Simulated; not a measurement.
The system is CrN.

```
Cr N
1.0
     2.60648    0.00000    0.00000
     0.00000    2.60648    0.00000
     0.00000    0.00000    2.60648
Cr N
1 1
Direct
  0.00000 0.00000 0.00000
  0.50000 0.50000 0.50000
```

The cell comes from a database or a generator and needn't be the stable form of this composition.

Base run:

* Program: an electronic-structure code
* Functional: PBE
* Potentials or basis: built-in PAW
* Cutoff: 420 eV (not typed: the program's choice for these potentials)
* k mesh: 10 × 10 × 10
* Occupations: fermi-dirac, width 0.05 eV
* Spin: collinear spin, ferromagnetic start
* Starting moments: [3.0, 0.0] μB
* Hubbard terms: Cr d U = 5 eV

Its results: band gap on the k mesh none (metal or under the smearing width); pressure 28.8 GPa; net moment 3.00 μB per cell; site moments Cr +3.26; N -0.74 μB.

Task: After a change of settings the same cell gave: band gap on the k mesh none (metal or under the smearing width); pressure 20.3 GPa; net moment 3.00 μB per cell; site moments Cr +3.09; N -0.56 μB. Which change was it?
A. hubbard terms from Cr d U = 5 eV to none; hubbard projectors from ortho-atomic (the default) to none
B. hubbard terms from Cr d U = 5 eV to Cr d U = 4 eV
C. hubbard terms from Cr d U = 5 eV to Cr d U = 3 eV

Result: C.

Caveats: the magnetic or orbital state may not be the lowest; a cell with one magnetic atom can't hold antiferromagnetic order, which such compounds often take; the pressure on the cell as given is tens of GPa (some runs).

Wall time of the runs with 2 atoms in the input: PBE band structure, 4.6 s; PBE+U band structure (7 runs), 5.1 s to 2.1 min each. They ran on 2 threads of Arm Neoverse N1. Launch command: `dft run input.yaml --threads 2 --pin off --max-ram 5632MiB --backend cpu --events-out ev --progress --plain --runs-dir out`. The times give a sense of scale, and aren't a controlled comparison. The hosts were shared, and the program was a development build.
